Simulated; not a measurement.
Theory: DFT PBE, scalar-relativistic, plane waves, PAW. All cells share a 420 eV cutoff and Γ-centred k meshes spaced at most about 0.3 Å⁻¹ (about 0.25 or finer for metals, 2π included). No spin polarisation.

All energies are static (0 K, no zero-point motion).

Problem. Which of these relaxed structures of Zr5AlN6 is the lowest in energy?
A.

```
Zr Al N
1.0
     5.45481    0.00000    0.00000
    -2.72741    4.72401    0.00000
     0.00000    0.00000    5.44660
Zr Al N
5 1 6
Direct
  0.66667 0.33333 0.00000
  0.33333 0.66667 0.00000
  0.00000 0.33139 0.50000
  0.66861 0.66861 0.50000
  0.33139 0.00000 0.50000
  0.00000 0.00000 0.00000
  0.67790 0.00000 0.75616
  0.32210 0.32210 0.75616
  0.00000 0.67790 0.75616
  0.67790 0.00000 0.24384
  0.32210 0.32210 0.24384
  0.00000 0.67790 0.24384
```

B.

```
Zr Al N
1.0
     3.14573    0.00000    0.00000
    -1.57286    2.72428    0.00000
     0.00000    0.00000   16.37257
Zr Al N
5 1 6
Direct
  0.33333 0.66667 0.00000
  0.33333 0.66667 0.33660
  0.33333 0.66667 0.66340
  0.66667 0.33333 0.16984
  0.66667 0.33333 0.83016
  0.66667 0.33333 0.50000
  0.00000 0.00000 0.91524
  0.00000 0.00000 0.25315
  0.00000 0.00000 0.57609
  0.00000 0.00000 0.08476
  0.00000 0.00000 0.42391
  0.00000 0.00000 0.74685
```

C.

```
Zr Al N
1.0
     3.21291    0.00000    0.00000
     0.00000    3.21291    0.00000
     0.00000    0.00000   13.57040
Zr Al N
5 1 6
Direct
  0.00000 0.00000 0.66302
  0.50000 0.50000 0.82773
  0.00000 0.00000 0.00000
  0.50000 0.50000 0.17227
  0.00000 0.00000 0.33698
  0.50000 0.50000 0.50000
  0.00000 0.00000 0.83314
  0.50000 0.50000 0.00000
  0.00000 0.00000 0.16686
  0.50000 0.50000 0.35142
  0.00000 0.00000 0.50000
  0.50000 0.50000 0.64858
```

Solution. C. The next of these, B, lies 102 meV/atom higher. Forms: C P4/mmm; B P-6m2; A P-62m. Counting N atoms around Al and Zr (those within 1.25 times the shortest such distance or 1.15 times the sum of covalent radii, 1.27 where that leaves under three; a plus sign parts nearer from farther groups): C has Zr 6, Al 2+4; B has Zr 6, Al 6; A has Zr 6, Al 6. All come from invented guesses.

For metals, differences of a few meV/atom aren't resolved. Cells relaxed within their symmetry can be saddle points. Some types were kept out of the candidates beforehand, so the set may lack a known form.
